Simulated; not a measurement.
All numbers below come from DFT PBE, scalar-relativistic, plane waves, PAW. Settings: cutoff 420 eV, Γ-centred meshes spaced at most about 0.3 Å⁻¹, and about 0.25 Å⁻¹ or finer for metals (2π included), Gaussian smearing. No spin polarisation.

All energies are static (0 K, no zero-point motion).

Two forms of Te₂As were relaxed alike.

A. Space group C2/m (No. 12), monoclinic, a = 6.914 Å, b = 3.767 Å, c = 6.751 Å, β = 91.3°. Te has 3 As at 2.86–2.90 Å; As is surrounded by 6 Te at 2.86–2.90 Å.

B. Space group Pmmm (No. 47), orthorhombic, a = 3.038 Å, b = 3.948 Å, c = 8.022 Å. Te has 2 As at 2.88 Å and 2 Te at 3.04 Å; As is surrounded by 4 Te at 2.88 Å and 2 As at 3.04 Å.

**Question.** Which would you expect to be lower, and how large is the difference?

**Answer.** B is lower, by 12 meV/atom. A has space group C2/m (No. 12), 29.3 Å³/atom and no gap on its mesh; B has space group Pmmm (No. 47), 32.1 Å³/atom and no gap. Counting all near atoms (for each partner element, those within 1.25 times its shortest distance or 1.15 times the sum of covalent radii, where it is the nearest in units of that sum or under 1.3; a plus sign parts groups by distance over the sum of covalent radii), A has Te 3, As 6 and B has Te 4, As 4+2. Even the lower one lies +0.07 eV/atom against the reference forms of the elements (uncorrected), so neither is stable at this level. Both come from invented guesses. The lowest form computed isn't among them: it has space group C2/m (No. 12), 30.4 Å³/atom and lies 27 meV/atom below the best shown.

The k mesh leaves some 4 meV/atom of noise in the energy of each metallic cell. No dispersion correction is applied, so the spacing and binding between layers, chains or molecules are poorly described (C2/m, Pmmm), and this can change margins and order among such cells. Spin–orbit coupling, which can matter for Te, is left out. In C2/m, Pmmm an odd number of electrons in the primitive cell allows no gap without spin; a larger cell or a magnetic state could open one. Cells relaxed within their symmetry can be saddle points. Some structure types and database cells were kept out of the candidates from the start, so a known form may be missing.
